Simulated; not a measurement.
Theory: DFT PBE, scalar-relativistic, plane waves, PAW. All cells share a 420 eV cutoff and Γ-centred k meshes spaced about 0.3 Å⁻¹ or finer (0.25 for metals, 2π included). No spin polarisation.

These relaxed cells of Si7B all derive from the diamond lattice, more or less distorted, and differ in how Si and B are arranged on its sites.

Cell 1.

Space group P-4m2 (No. 115). a = 3.701 Å, b = 3.701 Å, c = 10.669 Å, α = 90.00°, β = 90.00°, γ = 90.00°
```
atom  site  symmetry       x       y       z
  Si    1d      -4m2  0.0000  0.0000  0.5000
  Si    2g      2mm. 0.0000  0.5000  0.3656
  Si    2g      2mm. 0.0000  0.5000  0.9065
  Si    2f      2mm. 0.5000  0.5000  0.7659
   B    1a      -4m2  0.0000  0.0000  0.0000
```

Cell 2.

Space group P-43m (No. 215). a = 5.264 Å, b = 5.264 Å, c = 5.264 Å, α = 90.00°, β = 90.00°, γ = 90.00°
```csv
atom,site,symmetry,x,y,z
Si,4e,.3m,0.2269,0.2269,0.2269
Si,3c,-42.m,0.0000,0.5000,0.5000
B,1a,-43m,0.0000,0.0000,0.0000
```

Cell 3.

Space group R-3m:H (No. 166). a = 7.472 Å, b = 7.472 Å, c = 18.094 Å, α = 90.00°, β = 90.00°, γ = 120.00°
| atom | site | symmetry | x | y | z |
| --- | --- | --- | --- | --- | --- |
| Si | 18h | .m | 0.1483 | 0.8517 | 0.8988 |
| Si | 18h | .m | 0.6766 | 0.8383 | 0.2693 |
| Si | 6c | 3m | 0.3333 | 0.6667 | 0.2310 |
| B | 6c | 3m | 0.3333 | 0.6667 | 0.6151 |

**Question.** Rank the orderings by energy per atom.

**Answer.** Cell 2 (P-43m) is lowest; cell 1 (P-4m2) lies 19 meV/atom higher and cell 3 (R-3m) lies 50 meV/atom higher. Cell 2, 18.2 Å³/atom, no gap on its mesh: Si on a site of symmetry 3m has 1 B at 2.07 Å and 3 Si at 2.36 Å; around Si on a site of symmetry -42m lie 4 Si at 2.36 Å; B is surrounded by 4 Si at 2.07 Å. Cell 1, 18.3 Å³/atom, no gap on its mesh: Si on a site of symmetry -4m2 has 4 Si at 2.34 Å; Si on a site of symmetry 2mm is surrounded by 4 Si at 2.32–2.34 Å; Si on a second site of symmetry 2mm has 2 B at 2.10 Å and 2 Si at 2.38 Å; around B lie 4 Si at 2.10 Å; 1 more site not described. Cell 3, 18.2 Å³/atom, no gap on its mesh: around Si on a site of symmetry m lie 1 B at 2.12 Å and 3 Si at 2.36–2.42 Å; around Si on a second site of symmetry m lie 4 Si at 2.32–2.36 Å; Si on a site of symmetry 3m is surrounded by 4 Si at 2.33 Å; around B lie 1 B at 1.87 Å and 3 Si at 2.12 Å.

For metals, differences of a few meV/atom aren't resolved. With atoms moved at random, cell 1 and cell 2 came back. Cell 3 had no clear such test and can be a saddle point. Other orderings may lie lower. Some types were kept out of the candidates beforehand, so the set may lack a known form.

Wall-clock times, where recorded: PBE phonon run, 24 s on 3 threads; PBE cell relaxation (3 runs, 8 to 16 atoms), 11 to 51 s each on one thread. They ran on AMD EPYC 9R45 (Zen 5). Launch command of the longest: `dft run input.yaml --threads 1 --pin off --max-ram 2560MiB --backend cpu --events-out ev --progress --plain --runs-dir out`. Each time covers all that its run computed. The hosts were shared, so the times are rough. The program was a development build.
